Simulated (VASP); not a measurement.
# CaO in VASP: relaxation of the atoms with r2SCAN

Aim: the relaxation of the atoms of CaO with r2SCAN.

Program: VASP 6.6.1. These are calculated values, not measurements. Logs are shortened: lines on timing, memory, paths and dates and some standing lists are left out, and cuts for length are marked.

### Step 1. The slab as given

The cell holds a slab with vacuum, 8 atoms: a = 3.400 Å, b = 3.400 Å, c = 21.211 Å, α = 90.00°, β = 90.00°, γ = 90.00°.

The cell was built by a generator and needn't be a form met in nature.

### Step 2. Relaxation of the atoms, r2SCAN

Contents of INCAR:

```
ALGO     = Normal         # electronic algorithm
DIPOL    = 0.5 0.5 0.500
EDIFF    = 1E-6           # SCF threshold, eV
EDIFFG   = -0.01          # ionic threshold
ENCUT    = 520            # plane-wave cutoff, eV
IBRION   = 2              # ionic algorithm
IDIPOL   = 3            
ISIF     = 2              # what is computed and relaxed
ISMEAR   = 0              # smearing method
KPAR     = 2            
LASPH    = True           # aspherical terms in the spheres
LCHARG   = False          # write CHGCAR
LDIPOL   = True         
LMIXTAU  = True         
LREAL    = False          # projectors in reciprocal space
LWAVE    = False          # write WAVECAR
METAGGA  = R2SCAN         # meta-GGA
NELM     = 120            # most SCF steps
NSW      = 90             # ionic steps
PREC     = Accurate       # precision mode
SIGMA    = 0.03           # smearing width, eV
```

Contents of KPOINTS:

```
k-points
0
Gamma
  8 8 1
```

Contents of POSCAR:

```
CaO
1.0
    3.3995006900      0.0000000000      0.0000000000
    0.0000000000      3.3995006900      0.0000000000
    0.0000000000      0.0000000000     21.2114300000
Ca O
4 4
Direct
    0.0000000000      0.0000000000      0.3300107500
    0.5000000000      0.5000000000      0.4433369200
    0.0000000000      0.0000000000      0.5566630800
    0.5000000000      0.5000000000      0.6699892500
    0.5000000000      0.5000000000      0.3300107500
    0.0000000000      0.0000000000      0.4433369200
    0.5000000000      0.5000000000      0.5566630800
    0.0000000000      0.0000000000      0.6699892500
```

Potentials or basis: VASP PAW PBE potentials, release 64 (Ca_sv, O).

On the command line:

```
> cat potpaw_PBE.64/Ca_sv/POTCAR potpaw_PBE.64/O/POTCAR > POTCAR
> mpirun -np 2 vasp_std > vasp.out
```

OUTCAR:

```text
EDIFF = 1E-6
   EDIFFG = -0.01
   ENCUT = 520
   IBRION = 2
   ISIF = 2
   ISMEAR = 0
   LASPH = True
   LREAL = False
   METAGGA = R2SCAN
   NELM = 120
   NSW = 90
   PREC = Accurate

 ion  position               nearest neighbor table
   1  0.000  0.000  0.330-   5 2.40   5 2.40   5 2.40   5 2.40   6 2.40
   2  0.500  0.500  0.443-   7 2.40   6 2.40   6 2.40   6 2.40   6 2.40   5 2.40
   3  0.000  0.000  0.557-   6 2.40   7 2.40   7 2.40   7 2.40   7 2.40   8 2.40
   4  0.500  0.500  0.670-   8 2.40   8 2.40   8 2.40   8 2.40   7 2.40
   5  0.500  0.500  0.330-   1 2.40   1 2.40   1 2.40   1 2.40   2 2.40
   6  0.000  0.000  0.443-   3 2.40   2 2.40   2 2.40   2 2.40   2 2.40   1 2.40
   7  0.500  0.500  0.557-   2 2.40   3 2.40   3 2.40   3 2.40   3 2.40   4 2.40
   8  0.000  0.000  0.670-   4 2.40   4 2.40   4 2.40   4 2.40   3 2.40

  LATTYP: Found a simple tetragonal cell.
 ALAT       =     3.3995006900
 C/A-ratio  =     6.2395722002

  Lattice vectors:

 A1 = (   3.3995006900,   0.0000000000,   0.0000000000)
 A2 = (   0.0000000000,   3.3995006900,   0.0000000000)
 A3 = (   0.0000000000,   0.0000000000,  21.2114300000)

Analysis of symmetry for initial positions (statically):
=====================================================================
 Subroutine PRICEL returns:
 Original cell was already a primitive cell.

 Routine SETGRP: Setting up the symmetry group for a
 simple tetragonal supercell.

 Subroutine GETGRP returns: Found 16 space group operations
 (whereof  8 operations were pure point group operations)
 out of a pool of 16 trial point group operations.

The static configuration has the point symmetry C_4v.
 The point group associated with its full space group is D_4h.

Analysis of symmetry for dynamics (positions and initial velocities):
=====================================================================
 Subroutine PRICEL returns:
 Original cell was already a primitive cell.

 Routine SETGRP: Setting up the symmetry group for a
 simple tetragonal supercell.

 Subroutine GETGRP returns: Found 16 space group operations
 (whereof  8 operations were pure point group operations)
 out of a pool of 16 trial point group operations.

The dynamic configuration has the point symmetry C_4v.
 The point group associated with its full space group is D_4h.

 Subroutine INISYM returns: Found 16 space group operations
 (whereof  8 operations are pure point group operations),
 and found     1 'primitive' translations

----------------------------------------------------------------------------------------

                                     Primitive cell

  volume of cell :     245.1321

  direct lattice vectors                    reciprocal lattice vectors
     3.399500690  0.000000000  0.000000000     0.294160846  0.000000000  0.000000000
     0.000000000  3.399500690  0.000000000     0.000000000  0.294160846  0.000000000
     0.000000000  0.000000000 21.211430000     0.000000000  0.000000000  0.047144393

  length of vectors
     3.399500690  3.399500690 21.211430000     0.294160846  0.294160846  0.047144393

  position of ions in fractional coordinates (direct lattice)
     0.000000000  0.000000000  0.330010750
     0.500000000  0.500000000  0.443336920
     0.000000000  0.000000000  0.556663080
     0.500000000  0.500000000  0.669989250
     0.500000000  0.500000000  0.330010750
     0.000000000  0.000000000  0.443336920
     0.500000000  0.500000000  0.556663080
     0.000000000  0.000000000  0.669989250

  ion indices of the primitive-cell ions
   primitive index   ion index
                 1           1
                 2           2
                 3           3
                 4           4
                 5           5
                 6           6
                 7           7
                 8           8

----------------------------------------------------------------------------------------

 KPOINTS: k-points

Automatic generation of k-mesh.
 Grid dimensions read from file:
 generate k-points for:    8    8    1
[... 54 lines left out ...]
   EDIFF  = 0.1E-05   stopping-criterion for ELM
   LREAL  =      F    real-space projection
   EDIFFG = -.1E-01   stopping-criterion for IOM
   NSW    =     90    number of steps for IOM
   IBRION =      2    ionic relax: 0-MD 1-quasi-New 2-CG
   NFREE  =      1    steps in history (QN), initial steepest desc. (CG)
   ISIF   =      2    stress and relaxation
   ISYM   =      2    0-nonsym 1-usesym 2-fastsym
   POTIM  = 0.5000    time-step for ionic-motion
   TEBEG  =    0.0;   TEEND  =   0.0 temperature during run
   PSTRESS=    0.0 pullay stress
   NELECT =      64.0000    total number of electrons
   NUPDOWN=      -1.0000    fix difference up-down
   EMIN   =  10.00;   EMAX   =-10.00  energy-range for DOS
   EFERMI =   0.00;   METHOD = LEGACY
   ISMEAR =     0;   SIGMA  =   0.03  broadening in eV -4-tet -1-fermi 0-gaus
   EFERMI_NEDOS =   21; number of points for ismear=-14 and -15
   IALGO  =     38    algorithm
   IMIX   =      4    mixing-type and parameters
     AMIX     =   0.40;   BMIX     =  1.00
     AMIX_MAG =   1.60;   BMIX_MAG =  1.00
  volume/ion in A,a.u.               =      30.64       206.78
  Fermi-wavevector in a.u.,A,eV,Ry     =   1.046329  1.977274 14.895706  1.094803
  Thomas-Fermi vector in A             =   2.181162
   LORBIT       =      0    0 simple, 1 ext, 2 COOP (PROOUT), +10 PAW based schemes
   METAGGA = R2SCAN    functional components
   LHFCALC =     F    Hartree Fock is set to
   AEXX    =    0.0000 exact exchange contribution
   IVDW    =     0    specifies the selected vdW correction
   LEPSILON=     F    determine dielectric tensor
   LRPA    =     F    only Hartree local field effects (RPA)
 conjugate gradient relaxation of ions
 non-spin polarized calculation
 Gauss-broadening in eV      SIGMA  =   0.03
  energy-cutoff  :      520.00
  volume of cell :      245.13
 maximum number of plane-waves:      6660
 NGX is ok and might be reduce to    28
   NGX = 13   NGY = 13   NGZ = 79

--------------------------------------- Ionic step        1  -------------------------------------------

 number of electron      63.9999992 magnetization

 Free energy of the ion-electron system (eV)
  ---------------------------------------------------
  ext. energy  EPLUGINS =         0.00000000
  ---------------------------------------------------
  free energy    TOTEN  =       -76.66441755 eV

  energy without entropy =      -76.66441755  energy(sigma->0) =      -76.66441755

------------------------ aborting loop because EDIFF is reached ----------------------------------------

  FORCE on cell =-STRESS in cart. coord.  units (eV):
  Direction    XX          YY          ZZ          XY          YZ          ZX
  --------------------------------------------------------------------------------------
  -------------------------------------------------------------------------------------
  Total       -3.1711717     -3.1711717     -1.1520069      0.0000000      0.0000000      0.0000000
  in kB      -20.7266985    -20.7266985     -7.5294883      0.0000000      0.0000000      0.0000000
  external PRESSURE =     -16.3276284 kB  Pullay stress =       0.0000000 kB
[... 107 lines left out ...]
  FREE ENERGIE OF THE ION-ELECTRON SYSTEM (eV)
  ---------------------------------------------------
  free  energy   TOTEN  =       -76.6752056008 eV

  energy  without entropy=      -76.6752056008  energy(sigma->0) =      -76.67520560

[... ionic steps 4 to 8 ...]

--------------------------------------- Ionic step        9  -------------------------------------------

 number of electron      63.9999989 magnetization

------------------------ aborting loop because EDIFF is reached ----------------------------------------
[... 39 lines left out ...]
 number of electron      63.9999988 magnetization

------------------------ aborting loop because EDIFF is reached ----------------------------------------

 vacuum level on the upper side and lower side of the slab       (xc-potential included)        -0.017        -0.017

  FORCE on cell =-STRESS in cart. coord.  units (eV):
  Direction    XX          YY          ZZ          XY          YZ          ZX
  --------------------------------------------------------------------------------------
  -------------------------------------------------------------------------------------
  Total       -2.9003787     -2.9003787     -0.2032498      0.0000000      0.0000000      0.0000000
  in kB      -18.9568022    -18.9568022     -1.3284357      0.0000000      0.0000000      0.0000000
  external PRESSURE =     -13.0806801 kB  Pullay stress =       0.0000000 kB
[... 23 lines left out ...]
  FREE ENERGIE OF THE ION-ELECTRON SYSTEM (eV)
  ---------------------------------------------------
  free  energy   TOTEN  =       -76.6787575197 eV

  energy  without entropy=      -76.6787575197  energy(sigma->0) =      -76.67875752

 dipolmoment           0.000000      0.000000     -0.000000 electrons x Angstroem

--------------------------------------- Ionic step       11  -------------------------------------------

 number of electron      63.9999987 magnetization

 dipolmoment           0.000000      0.000000      0.000000 electrons x Angstroem

 Free energy of the ion-electron system (eV)
  ---------------------------------------------------
  ext. energy  EPLUGINS =         0.00000000
  ---------------------------------------------------
  free energy    TOTEN  =       -76.67878826 eV

  energy without entropy =      -76.67878826  energy(sigma->0) =      -76.67878826

 E-fermi :  -1.1098     XC(G=0):  -5.5572

 val. band max:       -1.3293210136   @ k =   0.0000   0.0000   0.0000
 cond. band min:       2.0476048485   @ k =   0.0000   0.0000   0.0000
 fundamental gap:      3.3769258621
 Fermi energy:        -1.1098041637

 k-point     1 :       0.0000    0.0000    0.0000
  band No.  band energies     occupation
      1     -40.8908      2.00000
      2     -40.8904      2.00000
      3     -40.4246      2.00000
      4     -40.3599      2.00000
      5     -21.3612      2.00000
      6     -21.3230      2.00000
[... 604 lines left out ...]
     37       5.7623      0.00000
     38       5.7623      0.00000

------------------------ aborting loop because EDIFF is reached ----------------------------------------

 vacuum level on the upper side and lower side of the slab       (xc-potential included)         0.016         0.016

  FORCE on cell =-STRESS in cart. coord.  units (eV):
  Direction    XX          YY          ZZ          XY          YZ          ZX
  --------------------------------------------------------------------------------------
  -------------------------------------------------------------------------------------
  Total       -2.8929791     -2.8929791     -0.1721960      0.0000000      0.0000000      0.0000000
  in kB      -18.9084383    -18.9084383     -1.1254687      0.0000000      0.0000000      0.0000000
  external PRESSURE =     -12.9807818 kB  Pullay stress =       0.0000000 kB
[... 23 lines left out ...]
  FREE ENERGIE OF THE ION-ELECTRON SYSTEM (eV)
  ---------------------------------------------------
  free  energy   TOTEN  =       -76.6787882635 eV

  energy  without entropy=      -76.6787882635  energy(sigma->0) =      -76.67878826

 reached required accuracy - stopping structural energy minimisation

 vacuum level on the upper side and lower side of the slab         2.890         2.890
```

It took 40 min on 2 MPI ranks of Intel Xeon 6975P-C (Granite Rapids), shared host; peak memory 0.46 GiB.

Results:

```yaml
Free_energy: -76.6788 eV
Energy_gained_by_relaxing: 1.8 meV/atom
Ionic_steps: 11
Largest_force_after_relaxing: 0.006 eV/Å
Band_gap_on_the_k_mesh: 3.38 eV, direct
```

Forces in eV/Å, atoms in the order of the input:
```
Ca   0.000  0.000  0.006
Ca   0.000  0.000 -0.004
Ca   0.000  0.000  0.004
Ca   0.000  0.000 -0.006
O    0.000  0.000  0.000
O    0.000  0.000  0.003
O    0.000  0.000 -0.003
O    0.000  0.000  0.000
```

Step by step:
| step | energy change (eV) | largest force (eV/Å) | pressure (GPa) |
| --- | --- | --- | --- |
| 1 | 0.0000 | 0.2449 | -1.63 |
| 2 | -0.0076 | 0.1386 | -1.60 |
| 3 | -0.0108 | 0.0914 | -1.56 |
| 4 | -0.0081 | 0.1769 | -1.46 |
| 5 | -0.0113 | 0.1151 | -1.53 |
| 6 | -0.0128 | 0.0436 | -1.47 |
| 7 | -0.0129 | 0.0457 | -1.46 |
| 8 | -0.0133 | 0.0365 | -1.43 |
| 9 | -0.0140 | 0.0487 | -1.33 |
| 10 | -0.0143 | 0.0110 | -1.31 |
| 11 | -0.0144 | 0.0056 | -1.30 |

Final structure:
```xyz
8
Lattice="3.3995 0.0000 0.0000 0.0000 3.3995 0.0000 0.0000 0.0000 21.2114" Properties=species:S:1:pos:R:3 pbc="T T T"
Ca    0.0000    0.0000    7.0230
Ca    1.6998    1.6998    9.4018
Ca    0.0000    0.0000   11.8096
Ca    1.6998    1.6998   14.1885
O     1.6998    1.6998    7.0453
O     0.0000    0.0000    9.3889
O     1.6998    1.6998   11.8226
O     3.3995    0.0000   14.1661
```

Caveat: the PAW data sets were made with another functional, which shifts forces and pressure a little. r2SCAN opens gaps a little over a GGA but as a rule still falls short of measured ones.
